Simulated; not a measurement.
# Two states of VO

```
V O
1.0
     4.33921    2.16961    2.16961
     2.16961    4.33921    2.16961
     2.16961    2.16961    4.33921
V O
2 2
Direct
  0.00000 0.00000 0.00000
  0.50000 0.50000 0.50000
  0.25000 0.25000 0.25000
  0.75000 0.75000 0.75000
```

Single point with PBE, with U_eff = 6.34 eV on V d (all-electron-ortho-atomic projectors). Cutoff 420 eV, PAW datasets, 7×7×7 Γ-centred k mesh, fermi-dirac filling (width 0.0192 eV).

State A: V1 up, V2 up (collinear spin). State B: V1 up, V2 down (collinear spin).

Question: Which state is lower, and how do they differ?

Answer: State B is lower by 75.8 meV an atom at zero smearing.

```tsv
state	free energy (meV/atom)	largest moment in a small sphere (μB)	net moment (μB/cell)	gap on mesh (eV)	pressure (GPa)	largest force (eV/Å)
A	75.8	2.32	6.00	2.55	21.1	0.00
B	0.0	2.30	0.00	3.52	17.4	0.00
```

Origin: a known structure type with other elements, at an estimated volume, so it need not be a known compound. Caveats: atoms or cell far from equilibrium; an odd or shifted mesh can miss the band edges, so this level's true gap may be smaller.

Of two timed runs behind this (inputs of 4 atoms), the shorter took 38 s of wall time and the longer 40 s, on one thread (processor not recorded). The program was a development build.
